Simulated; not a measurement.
# Structure optimisation: ruthenium, diamond

Computed with DFT, r2SCAN, plane waves (500 eV) with PAW, scalar-relativistic. (PAW data from PBE, frozen cores regenerated.)

k-point mesh 10×10×10, Fermi-Dirac smearing 0.1 eV, no spin polarisation. Cell and atoms relax.

Starting structure:

```
Ru
1.0
     0.00000    2.63517    2.63517
     2.63517    0.00000    2.63517
     2.63517    2.63517    0.00000
Ru
2
Direct
  0.12500 0.12500 0.12500
  0.87500 0.87500 0.87500
```

**Question.** The pressure at the start is 17.4 GPa. By how much does the volume change?

**Answer.** From 18.30 to 19.84 Å³ per atom, 8.4 %. The final cell has a = 5.414 Å.

**Question.** How much energy does the relaxation gain?

**Answer.** 77.6 meV per atom.

Timing: the r2SCAN relaxation behind this (2 atoms in its input) needed 31 s of wall time on one thread of Intel Xeon Platinum 8259CL (Skylake/Cascade Lake). The host was shared with other jobs. The program was a development build.
